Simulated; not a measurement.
**LaAu: from the start to rest**

The start is LaAu, a known structure type filled with other elements, at an estimated volume. Where does it settle when we relax cell and atoms, and what is it like there?

All numbers below are computed with an electronic-structure code (DFT, PBE, no spin polarisation, plane waves, PAW).

### 1 The system as given

It takes space group Fm-3m (No. 225, cubic). The conventional cell has a = 5.707 Å, b = 5.707 Å, c = 5.707 Å, α = 90.00°, β = 90.00°, γ = 90.00°. Au (site symmetry m-3m) has 6 La at 2.85 Å as nearest neighbours. La (site symmetry m-3m) is surrounded by 6 Au at 2.85 Å.

The coordinates stand in the input below.

The first density is read from a saved solution for the starting cell.

### 2 Relaxing

input.yaml

```yaml
crystal:
  lattice:
    - [0.0, 2.853429, 2.853429]
    - [2.853429, 0.0, 2.853429]
    - [2.853429, 2.853429, 0.0]
  atoms:
    - { symbol: Au, position: [0.5, 0.5, 0.5] }
    - { symbol: La, position: [0.0, 0.0, 0.0] }
  symmetry: { tolerance: 0.0003 }
kpoints:
  mp_grid: { grid: [10, 10, 10], shift: [0, 0, 0] }
magnetization:
  spin_polarized: false
scf:
  occupations: { method: fermi_dirac }
  lower_state_search: "off"
hamiltonian:
  pseudopotentials: { kind: paw }
  xc: pbe
basis:
  ecutwfc: 420
  fft_grid_basis: typed
relax:
  max_steps: 60
  cell: { p_target: 0.0 }
output:
  forces: true
  stress: true
  eigenvalues: true
  bader: true
  populations: true
  elf: true
  write_potential: true
  volumetric_format: npy
  dos:
    e_range: [-12, 8]
    de: 0.05
    projected: { site_lists: { Au: [Au], La: [La] } }
checkpoint:
  read: saved_state
```

Run with:

```console
dft run input.yaml --threads 2 --pin off --max-ram 3584MiB --backend cpu --events-out ev --progress --plain --runs-dir out
```

Standard output, cut to the lines that bear on the results:

```text
Warning: checkpoint.read: basis.xc_grid differs: saved 1, current 2 (points along each axis for each point of the dense box; where the key is left out runs that use forces, runs that use the stress, dielectric runs by a finite field, finite-displacement phonons, runs of [...]
Warning: RAYON_NUM_THREADS=2 ignored (pool sized by the plan → 2); use --threads N
La: projections on atomic orbitals take those of the free atom [Kr 4d10] 4f0 5s2 5p6 5d1 6s2, of charge +0.00 (hamiltonian.pseudopotentials.projection_atoms); the dataset's partial waves leave at most 1.9e-5 of an orbital's norm unspanned inside its sphere
[...]
Pseudopotentials: kind: paw
Pseudopotential: Au, paw, valence charge 19, recommended cutoff 420 eV (normal), Au.paw
Pseudopotential: La, paw, valence charge 11, recommended cutoff 420 eV (normal), La.paw
Functional definition: PBE
[...]
Crystal: 2 atoms, lattice volume = 46.466 Å³
Basis set: ecut = 420 eV, 893 PW (Γ), exchange–correlation on 54×54×54 points (8 copies of the dense FFT grid, shifted against one another)
Bands: 19, of which v1, the nominal top of the filled ones, is band 15 counted from 1 (14 counted from 0)
Symmetry: 48 space group operations
Space group: Fm-3m (ITA 225), of the structure as read, at distance tolerance 1.1e-3 Å
k-points: 47 of 1000
[...]
SCF iter   1: F=—  HF=-19399.891286 eV  |F-HF|=—  |Δ(HF+E_count)|=         —  Δρ=8.40e-4  dr2=2.57e-4  ethr=7.98e-7  ⟨swp⟩=3.1  Hψ=6065  notcnv=0
[...]
relax step   1: F+E_penalty+E_count = -19399.89138934 eV  Δ(F+E_penalty+E_count) = +0.000e0 eV  max|allowed force component| = 3.410e-29 eV/Å  Δτ_max = 0.0000 Å  P = +27.464 GPa  Ω = 46.466 Å³  (5 SCF iters, dr2 threshold 1.00e-7 eV, accepted)
[...]
relax step   3: F+E_penalty+E_count = -19400.85202261 eV  Δ(F+E_penalty+E_count) = -1.791e-1 eV  max|allowed force component| = 3.994e-29 eV/Å  Δτ_max = 0.0000 Å  P = +2.626 GPa  Ω = 58.469 Å³  energy of the carried Pulay correction = -2.099e-3 eV  (7 SCF iters, dr2 threshold 2.00e-7 eV, accepted)
[...]
relax step   4: F+E_penalty+E_count = -19400.86999184 eV  Δ(F+E_penalty+E_count) = -1.797e-2 eV  max|allowed force component| = 1.643e-29 eV/Å  Δτ_max = 0.0000 Å  P = -0.527 GPa  Ω = 61.440 Å³  energy of the carried Pulay correction = -2.548e-3 eV  (6 SCF iters, dr2 threshold 2.00e-7 eV, accepted)
[...]
SCF iter   3: F=—  HF=-19400.871009 eV  |F-HF|=—  |Δ(HF+E_count)|=   5.00e-5  Δρ=2.42e-4  dr2=3.54e-5  ethr=7.15e-7  ⟨swp⟩=2.1  Hψ=1357  notcnv=0
```

### 3 The output, continued: semilocal partner

The log, continued:

```text
SCF iter   4: F=—  HF=-19400.870970 eV  |F-HF|=—  |Δ(HF+E_count)|=   3.88e-5  Δρ=3.91e-5  dr2=8.33e-7  ethr=1.18e-7  ⟨swp⟩=2.2  Hψ=1619  notcnv=0
SCF iter   5: F=-19400.870970 eV  HF=-19400.870970 eV  |F-HF|=4.85e-8  |Δ(HF+E_count)|=   7.18e-8  Δρ=1.43e-5  dr2=8.01e-8  ethr=6.67e-10  ⟨swp⟩=13.0  Hψ=9225  notcnv=0
SCF 5 converged in 5 iterations: F = -19400.870970 eV  dr2 = 8.01e-8
  Residual-converged pass: ⟨swp⟩=1.1  Hψ=1085  notcnv=0  max |occ|·‖R‖ = 7.1e-9 eV (tolerance 1.0e-8 eV)  dr2=8.01e-8  dr2_onsite=2.39e-8  max |Δocc| = 1.7e-10
relax step   5: F+E_penalty+E_count = -19400.87096965 eV  Δ(F+E_penalty+E_count) = -9.778e-4 eV  max|allowed force component| = 1.522e-29 eV/Å  Δτ_max = 0.0000 Å  P = +0.008 GPa  Ω = 60.889 Å³  energy of the carried Pulay correction = -2.466e-3 eV  (5 SCF iters, dr2 threshold 2.00e-7 eV, accepted)
Basis set: ecut = 420 eV, 1243 PW (Γ), exchange–correlation on 60×60×60 points (8 copies of the dense FFT grid, shifted against one another)
Initial wavefunctions: pseudopotential atomic-orbital guess (no wavefunctions were taken with the density)
iter 1 solved again at ethr=3.82e-7 eV; its pass at ethr=3.10e-3 eV (dr2=1.14e-4 eV) is discarded
SCF iter   1: F=—  HF=-19400.857011 eV  |F-HF|=—  |Δ(HF+E_count)|=         —  Δρ=2.32e-3  dr2=1.28e-4  ethr=3.82e-7  ⟨swp⟩=3.0  Hψ=6391  notcnv=0
preconditioner: auto → Kerker (q_TF=auto, 2.425 Å⁻¹)  [metal: Δε(μ)=0.044 eV  Ē_g=9.076 eV  σ=0.100 eV  W_gap=0.11  n_scr=14 (ndim 8)  ℏωp=21.3 eV  f_vac=0.000  D(μ)=2.69/eV (n_scr^D=14)]
SCF iter   2: F=—  HF=-19400.873386 eV  |F-HF|=—  |Δ(HF+E_count)|=   1.64e-2  Δρ=1.18e-3  dr2=2.37e-5  ethr=3.82e-7  ⟨swp⟩=2.0  Hψ=1282  notcnv=0
SCF iter   3: F=—  HF=-19400.878518 eV  |F-HF|=—  |Δ(HF+E_count)|=   5.13e-3  Δρ=2.39e-4  dr2=1.98e-6  ethr=7.89e-8  ⟨swp⟩=2.1  Hψ=1249  notcnv=0
SCF iter   4: F=—  HF=-19400.878715 eV  |F-HF|=—  |Δ(HF+E_count)|=   1.97e-4  Δρ=1.57e-5  dr2=1.84e-7  ethr=6.59e-9  ⟨swp⟩=2.5  Hψ=1669  notcnv=0
SCF iter   5: F=—  HF=-19400.878715 eV  |F-HF|=—  |Δ(HF+E_count)|=   1.24e-7  Δρ=6.93e-6  dr2=5.50e-8  ethr=6.12e-10  ⟨swp⟩=1.4  Hψ=1007  notcnv=0
SCF iter   6: F=—  HF=-19400.878715 eV  |F-HF|=—  |Δ(HF+E_count)|=   1.77e-9  Δρ=2.92e-6  dr2=9.75e-9  ethr=1.83e-10  ⟨swp⟩=1.5  Hψ=918  notcnv=0
SCF iter   7: F=—  HF=-19400.878715 eV  |F-HF|=—  |Δ(HF+E_count)|=   1.14e-9  Δρ=3.95e-7  dr2=1.39e-10  ethr=3.25e-11  ⟨swp⟩=2.1  Hψ=1516  notcnv=0
SCF iter   8: F=-19400.878715 eV  HF=-19400.878715 eV  |F-HF|=2.18e-11  |Δ(HF+E_count)|=  3.64e-11  Δρ=1.06e-7  dr2=1.18e-11  ethr=1.00e-12  ⟨swp⟩=6.1  Hψ=4705  notcnv=0
SCF 6 converged in 8 iterations: F = -19400.878715 eV  dr2 = 1.18e-11
relax step   6: F+E_penalty+E_count = -19400.87871526 eV  Δ(F+E_penalty+E_count) = -7.746e-3 eV  max|allowed force component| = 4.878e-29 eV/Å  Δτ_max = 0.0000 Å  P = +0.297 GPa  Ω = 60.889 Å³  stress off target by 2.97e-1 GPa  SCF on the basis re-selected at this cell (its energy is not comparable with the rows above)  (8 SCF iters)
basis re-selected at this cell: Δ(F+E_penalty+E_count) = -7.746e-3 eV, ΔP = +0.289 GPa vs the last step (what re-selecting the basis moved, of the pressure what is left beyond the Pulay correction that the steps carried, after the strain that the cell walked since its last selection, with what the two solves' SCF thresholds leave and, on support functions, any second-order correction that the steps lacked; it is no measure of the basis error at this ecutwfc). The dense FFT grid was sized anew with the basis: this SCF ran on 30×30×30 points, the steps before it on 27×27×27, so part of this shift can come from that change (see relax.cell in the input reference). This SCF's stress stands 2.97e-1 GPa from its target on what of the cell is left free (relax.cell.stress_tol is 5.00e-2 GPa) and its largest allowed force component is 4.88e-29 eV/Å (relax.f_tol is 1.00e-2 eV/Å): not within both, so this SCF does not close the relaxation
Crystal: 2 atoms, lattice volume = 61.185 Å³
iter 1 solved again at ethr=1.66e-6 eV; its pass at ethr=3.10e-3 eV (dr2=4.98e-4 eV) is discarded
SCF iter   1: F=—  HF=-19400.879137 eV  |F-HF|=—  |Δ(HF+E_count)|=         —  Δρ=7.34e-4  dr2=6.78e-4  ethr=1.66e-6  ⟨swp⟩=2.3  Hψ=5988  notcnv=0
preconditioner: auto → Kerker (q_TF=auto, 2.423 Å⁻¹)  [metal: Δε(μ)=0.049 eV  Ē_g=9.073 eV  σ=0.100 eV  W_gap=0.12  n_scr=14 (ndim 8)  ℏωp=21.2 eV  f_vac=0.000  D(μ)=2.71/eV (n_scr^D=14)]
SCF iter   2: F=—  HF=-19400.878993 eV  |F-HF|=—  |Δ(HF+E_count)|=   1.44e-4  Δρ=2.63e-4  dr2=6.24e-5  ethr=1.66e-6  ⟨swp⟩=2.0  Hψ=1205  notcnv=0
SCF iter   3: F=—  HF=-19400.878984 eV  |F-HF|=—  |Δ(HF+E_count)|=   9.05e-6  Δρ=1.26e-4  dr2=1.09e-5  ethr=2.08e-7  ⟨swp⟩=2.1  Hψ=1334  notcnv=0
SCF iter   4: F=—  HF=-19400.878981 eV  |F-HF|=—  |Δ(HF+E_count)|=   3.21e-6  Δρ=2.08e-5  dr2=2.51e-7  ethr=3.64e-8  ⟨swp⟩=2.0  Hψ=1606  notcnv=0
SCF iter   5: F=-19400.878981 eV  HF=-19400.878981 eV  |F-HF|=1.66e-8  |Δ(HF+E_count)|=   5.45e-9  Δρ=6.55e-6  dr2=2.85e-8  ethr=6.67e-10  ⟨swp⟩=9.7  Hψ=7218  notcnv=0
SCF 7 converged in 5 iterations: F = -19400.878981 eV  dr2 = 2.85e-8
relax step   7: F+E_penalty+E_count = -19400.87898114 eV  Δ(F+E_penalty+E_count) = -2.659e-4 eV  max|allowed force component| = 1.551e-28 eV/Å  Δτ_max = 0.0000 Å  P = +0.029 GPa  Ω = 61.185 Å³  energy of the carried Pulay correction = -3.485e-5 eV  (5 SCF iters, dr2 threshold 2.00e-7 eV, accepted)
iter 1 solved again at ethr=1.08e-8 eV; its pass at ethr=3.10e-3 eV (dr2=3.23e-6 eV) is discarded
SCF iter   1: F=—  HF=-19400.878922 eV  |F-HF|=—  |Δ(HF+E_count)|=         —  Δρ=1.19e-4  dr2=2.07e-7  ethr=1.08e-8  ⟨swp⟩=4.0  Hψ=7203  notcnv=0
preconditioner: auto → Kerker (q_TF=auto, 2.423 Å⁻¹)  [metal: Δε(μ)=0.048 eV  Ē_g=9.060 eV  σ=0.100 eV  W_gap=0.12  n_scr=14 (ndim 8)  ℏωp=21.2 eV  f_vac=0.000  D(μ)=2.70/eV (n_scr^D=14)]
SCF iter   2: F=—  HF=-19400.878997 eV  |F-HF|=—  |Δ(HF+E_count)|=   7.48e-5  Δρ=6.04e-5  dr2=5.19e-8  ethr=6.91e-10  ⟨swp⟩=1.2  Hψ=901  notcnv=0
SCF iter   3: F=—  HF=-19400.879018 eV  |F-HF|=—  |Δ(HF+E_count)|=   2.09e-5  Δρ=1.86e-6  dr2=1.08e-9  ethr=1.73e-10  ⟨swp⟩=1.4  Hψ=927  notcnv=0
SCF iter   4: F=—  HF=-19400.879018 eV  |F-HF|=—  |Δ(HF+E_count)|=   1.14e-8  Δρ=5.99e-7  dr2=1.97e-10  ethr=3.61e-12  ⟨swp⟩=2.0  Hψ=1541  notcnv=0
SCF iter   5: F=-19400.879018 eV  HF=-19400.879018 eV  |F-HF|=0.00e0  |Δ(HF+E_count)|=  6.62e-10  Δρ=1.41e-7  dr2=1.84e-11  ethr=1.00e-12  ⟨swp⟩=5.2  Hψ=4842  notcnv=0
SCF 8 converged in 5 iterations: F = -19400.879018 eV  dr2 = 1.84e-11
relax step   8: F+E_penalty+E_count = -19400.87901811 eV  Δ(F+E_penalty+E_count) = -3.697e-5 eV  max|allowed force component| = 1.906e-28 eV/Å  Δτ_max = 0.0000 Å  P = +0.028 GPa  Ω = 61.185 Å³  stress off target by 2.83e-2 GPa  SCF on the basis re-selected at this cell (its energy is not comparable with the rows above)  (5 SCF iters)
basis re-selected at this cell: Δ(F+E_penalty+E_count) = -3.697e-5 eV, ΔP = -0.001 GPa vs the last step (what re-selecting the basis moved, of the pressure what is left beyond the Pulay correction that the steps carried, after the strain that the cell walked since its last selection, with what the two solves' SCF thresholds leave and, on support functions, any second-order correction that the steps lacked; it is no measure of the basis error at this ecutwfc). This SCF's stress stands 2.83e-2 GPa from its target on what of the cell is left free (relax.cell.stress_tol is 5.00e-2 GPa) and its largest allowed force component is 1.91e-28 eV/Å (relax.f_tol is 1.00e-2 eV/Å): within both
SCF converged after 5 iterations
Free energy (F): -19400.879018 eV
Harris-Foulkes:  -19400.879018 eV  (|F-HF|=0.00e0)
Internal energy: -19400.788607 eV  (E = F + TS)
E sigma→0 (E₀):  -19400.833812 eV
Entropy (-TS):   -0.090412 eV (-45.206 meV/atom)
Fermi energy:    12.482739 eV
--- Per-component energies (eV) ---
  E_band       = -412.835529
  E_kinetic    = 796.096046
  E_local      = -3083.881877  (includes V_loc(G=0)·N_el)
  E_nonlocal   = 166.781783
  E_hartree    = 1277.995474
  E_xc         = -367.312668
  E_vxc        = -422.596224  (∫ρ·V_xc dr)
  E_paw        = -15122.495392  (= ΣΔE_a)
  E_vpaw       = -425.227669  (= ΣTr[D̂ρ^β])
  E_aug_tail   = 0.001431  (compensation charges beyond the density's cutoff)
  E_ewald      = -3067.973402
  E_smearing   = -0.090412  (= −TS)
  E_closure    = 0.000000  (closes the sum)
  Σ components = -19400.879018   (vs F -19400.879018, Δ=0.00e0)
--- Forces (eV/Å), atoms counted from 1 ---
  atom   1  Au     0.00000000    -0.00000000     0.00000000
  atom   2  La    -0.00000000    -0.00000000     0.00000000
  max |Σ_I F_I| component: 3.59e-28 eV/Å
--- Stress (GPa, compression-positive) ---
        0.028261       0.000000       0.000000
        0.000000       0.028261       0.000000
        0.000000       0.000000       0.028261
  P = ⅓ Tr σ = 0.0283 GPa (0.283 kbar)
--- Band table (eV; the first three rows and the last of 47) ---
  k-point 0: bands = ["-93.9005", "-45.3082", "-45.3082", "-45.3082", "-20.7790", "-4.3326", "-4.3326", "-4.3326", "6.4230", "7.0296", "7.0296", "7.3042", "7.3042", "7.3042", "13.6204", "13.6204", "13.6204", "13.6283", "14.0731"]
  k-point 1: bands = ["-93.9005", "-45.3082", "-45.3082", "-45.3082", "-20.7761", "-4.3731", "-4.3415", "-4.3415", "6.5993", "7.0895", "7.0895", "7.3192", "7.3390", "7.3390", "13.4734", "13.5767", "13.5767", "13.6414", "14.0558"]
  k-point 2: bands = ["-93.9005", "-45.3084", "-45.3082", "-45.3082", "-20.7686", "-4.4765", "-4.3647", "-4.3647", "7.0977", "7.2544", "7.2544", "7.3677", "7.4323", "7.4323", "12.8863", "13.3889", "13.3889", "13.6829", "14.0194"]
  k-point 46: bands = ["-93.9005", "-45.3086", "-45.3085", "-45.3084", "-20.7432", "-4.5798", "-4.5219", "-4.5036", "7.3023", "7.3489", "7.4776", "7.6029", "7.8825", "8.4616", "12.6215", "12.6443", "12.7674", "13.8576", "13.8615"]
--- Relaxed structure (6 steps of the walk, 6 accepted, 2 SCFs on fresh bases) ---
  F+E_penalty+E_count = -19400.87901811 eV   max|allowed force component| = 1.906e-28 eV/Å   (the final SCF, on the basis selected at the relaxed cell)
  cell:  # Å, volume = 61.1848 Å³
    - [-2.1532922879052665e-33, 3.127552042054144, 3.127552042054144]
    - [3.127552042054144, -6.516503048127453e-34, 3.127552042054144]
    - [3.127552042054144, 3.127552042054144, 1.447304599109386e-33]
  atoms:
    - { symbol: Au, position: [0.49999999999999994, 0.49999999999999994, 0.49999999999999994] }
    - { symbol: La, position: [1.0546137780878276e-36, -3.163841334202737e-36, -5.976144742355736e-36] }
--- Löwdin populations: 2 sites ---
  site symbol       q [e]
     0     Au     18.7169
     1     La     11.1409
  spilling = 0.004739 (of n_electrons = 30.000000)
--- Bader charges: 2 sites ---
  site symbol  charge [e]  shift [e]
     0     Au     -1.4808     0.0000
     1     La      1.4808     0.0000
  estimated error of the sums over rays = 5.6e-4 e
```

It took 19 s on 2 threads of Arm Neoverse V1, shared host; peak memory 0.4 GiB.

Step by step:

| step | energy from step 1 (eV/cell) | largest force component (eV/Å) | pressure (GPa) | volume (Å³) |
| --- | --- | --- | --- | --- |
| 1 | 0.0000 | 0.0000 | 27.46 | 46.47 |
| 2 | -0.7816 | 0.0000 | 9.68 | 53.60 |
| 3 | -0.9606 | 0.0000 | 2.63 | 58.47 |
| 4 | -0.9786 | 0.0000 | -0.53 | 61.44 |
| 5 | -0.9796 | 0.0000 | 0.01 | 60.89 |
| 6 | -0.9873 | 0.0000 | 0.30 | 60.89 |
| 7 | -0.9876 | 0.0000 | 0.03 | 61.18 |
| 8 | -0.9876 | 0.0000 | 0.03 | 61.18 |

Step 1 is the start. Steps 6, 8 repeat the geometry before on a plane-wave basis chosen anew for that cell, so the energy can jump there without any move; the table keeps such jumps.

| input's cell | before | after | change |
| --- | --- | --- | --- |
| a (Å) | 4.035 | 4.423 | +9.6 % |
| b (Å) | 4.035 | 4.423 | +9.6 % |
| c (Å) | 4.035 | 4.423 | +9.6 % |
| volume (Å³/atom) | 23.23 | 30.59 | +31.7 % |

### 4 States by energy

Counts of states in windows (eV from the Fermi level; tetrahedra), total and projected:

| from | to | total | Au s | Au d | La s | La d | La f |
| --- | --- | --- | --- | --- | --- | --- | --- |
| -6.0 | -5.0 | 4.09 | 0.13 | 3.42 | 0.14 | 0.34 | 0.01 |
| -5.0 | -4.0 | 6.92 | 0.39 | 5.94 | 0.14 | 0.33 | 0.05 |
| -4.0 | -3.0 | 0.99 | 0.54 | 0.09 | 0.06 | 0.23 | 0.02 |
| -3.0 | -2.0 | 0.01 | 0.00 | 0.00 | 0.00 | 0.01 | 0.00 |
| -2.0 | -1.0 | 0.64 | 0.02 | 0.02 | 0.18 | 0.37 | 0.02 |
| -1.0 | 0.0 | 1.13 | 0.03 | 0.03 | 0.27 | 0.61 | 0.08 |
| 0.0 | 1.0 | 3.95 | 0.08 | 0.13 | 0.03 | 2.45 | 0.82 |

The bands computed are complete only to about 1.4 eV above the Fermi level.

### 5 How the electrons are shared

Gathered by element (positive charge: electrons given up): Löwdin charges also hold the electrons that the projection spills.

| element | atoms | Bader charge (e) | Bader volume (Å³) | Löwdin charge (e) |
| --- | --- | --- | --- | --- |
| Au | 1 | -1.48 | 36.6 | +0.28 |
| La | 1 | +1.48 | 24.6 | -0.14 |

The Löwdin projection spills 0.5 % of the electrons and depends on the orbitals chosen; where it disagrees with Bader's partition, neither is an observable.

### 6 Maps of the fields

Maps in the plane spanned by b and c at height 0.000 along a (axes of the input's cell), one cell: b runs left to right (13 points from zero), c bottom to top (13 points), 60° apart. These are the smooth PAW fields, not the true ones near the nuclei.

Valence density. Values in e/Å³, 13 rows by 13 columns:
```
1.51 1.51 1.69 1.06 0.31 0.10 0.07 0.07 0.07 0.10 0.31 1.06 1.69
1.61 1.69 1.61 1.06 0.38 0.13 0.08 0.07 0.07 0.08 0.13 0.38 1.06
0.71 1.06 1.06 0.71 0.31 0.13 0.08 0.08 0.08 0.08 0.08 0.13 0.31
0.18 0.31 0.38 0.31 0.18 0.10 0.08 0.08 0.08 0.08 0.08 0.08 0.10
0.08 0.10 0.13 0.13 0.10 0.08 0.07 0.07 0.08 0.08 0.08 0.07 0.07
0.07 0.07 0.08 0.08 0.08 0.07 0.07 0.07 0.07 0.08 0.08 0.07 0.07
0.07 0.07 0.07 0.08 0.08 0.07 0.07 0.07 0.07 0.08 0.08 0.08 0.07
0.08 0.07 0.07 0.08 0.08 0.08 0.07 0.07 0.08 0.10 0.13 0.13 0.10
0.18 0.10 0.08 0.08 0.08 0.08 0.08 0.08 0.10 0.18 0.31 0.38 0.31
0.71 0.31 0.13 0.08 0.08 0.08 0.08 0.08 0.13 0.31 0.71 1.06 1.06
1.61 1.06 0.38 0.13 0.08 0.07 0.07 0.08 0.13 0.38 1.06 1.61 1.69
1.51 1.69 1.06 0.31 0.10 0.07 0.07 0.07 0.10 0.31 1.06 1.69 1.51
1.36 1.51 1.61 0.71 0.18 0.08 0.07 0.07 0.08 0.18 0.71 1.61 1.51
```

ELF. Values, 13 rows by 13 columns:
```
0.21 0.21 0.74 0.83 0.42 0.09 0.12 0.18 0.12 0.09 0.42 0.83 0.74
0.81 0.74 0.81 0.83 0.52 0.11 0.12 0.21 0.21 0.12 0.11 0.52 0.83
0.76 0.83 0.83 0.76 0.42 0.11 0.11 0.23 0.27 0.23 0.11 0.11 0.42
0.20 0.42 0.52 0.42 0.20 0.09 0.12 0.23 0.29 0.29 0.23 0.12 0.09
0.08 0.09 0.11 0.11 0.09 0.08 0.12 0.21 0.27 0.29 0.27 0.21 0.12
0.14 0.12 0.12 0.11 0.12 0.12 0.14 0.18 0.21 0.23 0.23 0.21 0.18
0.14 0.18 0.21 0.23 0.23 0.21 0.18 0.14 0.12 0.12 0.11 0.12 0.12
0.08 0.12 0.21 0.27 0.29 0.27 0.21 0.12 0.08 0.09 0.11 0.11 0.09
0.20 0.09 0.12 0.23 0.29 0.29 0.23 0.12 0.09 0.20 0.42 0.52 0.42
0.76 0.42 0.11 0.11 0.23 0.27 0.23 0.11 0.11 0.42 0.76 0.83 0.83
0.81 0.83 0.52 0.11 0.12 0.21 0.21 0.12 0.11 0.52 0.83 0.81 0.74
0.21 0.74 0.83 0.42 0.09 0.12 0.18 0.12 0.09 0.42 0.83 0.74 0.21
0.00 0.21 0.81 0.76 0.20 0.08 0.14 0.14 0.08 0.20 0.76 0.81 0.21
```

Atoms within 0.2 Å of the plane, in fractions of b and c: La at (1.00, 1.00).

### 7 Outcome

```
                                                 quantity                                                                      value
                                                    moves                                                                          5
                                            energy gained                                                             489.9 meV/atom
                                             largest move                                                                     0.00 Å
                     space group (0.01 Å), before / after                                                              Fm-3m / Fm-3m
                                                     cell  a = 4.423 Å, b = 4.423 Å, c = 4.423 Å, α = 60.00°, β = 60.00°, γ = 60.00°
                                                   volume                                                    30.59 Å³/atom (+31.7 %)
                                      pressure at the end                                                                   0.03 GPa
           formation energy (elements from separate runs)                                                              -0.71 eV/atom
                                                character                                                                      metal
density of states, mean within 0.25 eV of the Fermi level                                                        2.5 per eV per cell
                                            Bader charges                                                       Au -1.48, La +1.48 e
```

In words: The volume grew by 31.7 %, and the atoms end where they began within the cell; the energy fell by 489.9 meV per atom. With 48 symmetry operations imposed, the end may be a saddle point towards distortions that break them. Bands cross the Fermi level: a metal; within 0.25 eV of the Fermi level the density of states averages 2.5 per eV per cell, mostly La d (69 %). By Bader's partition La gives up most (+1.48 e) and Au takes most (-1.48 e). Set against separate runs on the elements (Au fcc, La dhcp), it forms at -0.71 eV per atom, so it holds against falling apart into elements.

Caveats: many states at the Fermi level without spin polarisation, so a magnetic state may lie lower.
